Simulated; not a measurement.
Crystal: CuTe.

```
CELL_PARAMETERS angstrom
3.86166 0.00000 0.00000
-1.93083 3.34430 0.00000
0.00000 0.00000 7.53758
ATOMIC_POSITIONS crystal
Cu 0.00000 0.00000 0.00000
Cu 0.00000 0.00000 0.50000
Te 0.66667 0.33333 0.25000
Te 0.66667 0.33333 0.75000
```

The cell comes from a database or a generator and needn't be the stable form of this composition.

The cell isn't the ideal one: the cell as VASP's run set it.

Base run:

```yaml
Program: unnamed code
Functional: PBE
Potentials_or_basis: all-electron LAPW, scalar-relativistic
Cutoff: 201 eV (chosen from the basis error)
Basis_error_allowed: 0.002 eV/atom
k_mesh: 6 × 6 × 3
Occupations: gaussian, width 0.05 eV
Spin: collinear spin, antiferromagnetic start
Starting_moments: "[0.6, -0.6, 0.0, 0.0] μB"
```

Its results: band gap on the k mesh none (metal or under the smearing width); pressure -6.1 GPa; net moment 0.00 μB per cell.

The run is repeated on the same cell with these changes: hubbard terms from none to Cu d U = 3 eV. What comes out?

Band gap on the k mesh none (metal or under the smearing width); pressure -5.5 GPa; net moment 0.00 μB per cell.

Caveats: the k mesh is thin for a metal, which can move the energy by tens of meV per atom; the starting moments weren't kept; U is the effective U less J, on atomic orbitals that reach past the spheres (some runs); the U is typed as a test and isn't derived for this compound (some runs).

Wall times with 4 atoms in the input: PBE+U single point, 26 s; PBE single point, 26 s. They ran on 2 threads of Arm Neoverse V1. Launch command: `dft run input.yaml --threads 2 --pin off --max-ram 6144MiB --backend cpu --events-out ev --progress --plain --runs-dir out`. The times give a sense of scale, and aren't a controlled comparison. The hosts were shared, so the times are rough. The unnamed code was a development build.
